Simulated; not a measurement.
Level of theory: DFT PBE, scalar-relativistic, plane waves, PAW. Settings: cutoff 420 eV, Γ-centred meshes spaced at most about 0.3 Å⁻¹ (2π included), Gaussian smearing. No spin polarisation.

These are static total energies at zero pressure.

Compare these two cells of SiGe2, each relaxed at this level.

A.

Space group P-3m1 (No. 164). a = 3.997 Å, b = 3.997 Å, c = 9.797 Å, α = 90.00°, β = 90.00°, γ = 120.00°
| atom | site | symmetry | x | y | z |
| --- | --- | --- | --- | --- | --- |
| Si | 2d | 3m. | 0.6667 | 0.3333 | 0.4624 |
| Ge | 2c | 3m. | 0.0000 | 0.0000 | 0.1267 |
| Ge | 2d | 3m. | 0.6667 | 0.3333 | 0.2144 |

B.

Space group P-3m1 (No. 164). a = 3.998 Å, b = 3.998 Å, c = 9.787 Å, α = 90.00°, β = 90.00°, γ = 120.00°
```json
{"atom": "Si", "site": "2c", "symmetry": "3m.", "x": "0.0000", "y": "0.0000", "z": "0.1207"}
{"atom": "Ge", "site": "2d", "symmetry": "3m.", "x": "0.6667", "y": "0.3333", "z": "0.2019"}
{"atom": "Ge", "site": "2d", "symmetry": "3m.", "x": "0.6667", "y": "0.3333", "z": "0.4563"}
```

Problem. Which placement of the atoms is lower in energy, and by how much?

Solution. They are level within the accuracy (3 meV/atom apart, with B the lower in these runs). The two share one framework of sites and differ in which element sits where. A has Si and Ge ordered on diamond sites, space group P-3m1 (No. 164), 22.6 Å³/atom and a gap of 0.23 eV on its mesh; B has Si and Ge ordered on diamond sites, space group P-3m1 (No. 164), 22.6 Å³/atom and a gap of 0.44 eV. Counting Ge atoms around Si (those within 1.25 times the shortest such distance or 1.15 times the sum of covalent radii, 1.27 where that leaves under three), A has Si 1 and B has Si 3. In A, Si is surrounded by 3 Si at 2.42 Å and 1 Ge at 2.43 Å; Ge on its first site is surrounded by 4 Ge at 2.46–2.48 Å; Ge on its second site has 1 Si at 2.43 Å and 3 Ge at 2.46 Å. In B, Si has 1 Si at 2.36 Å and 3 Ge at 2.44 Å; around Ge on its first site lie 3 Si at 2.44 Å and 1 Ge at 2.49 Å; around Ge on its second site lie 4 Ge at 2.46–2.49 Å. Both come from invented guesses.

Kohn–Sham gaps at this level usually fall short of measured ones. Cells relaxed within their symmetry can be saddle points.
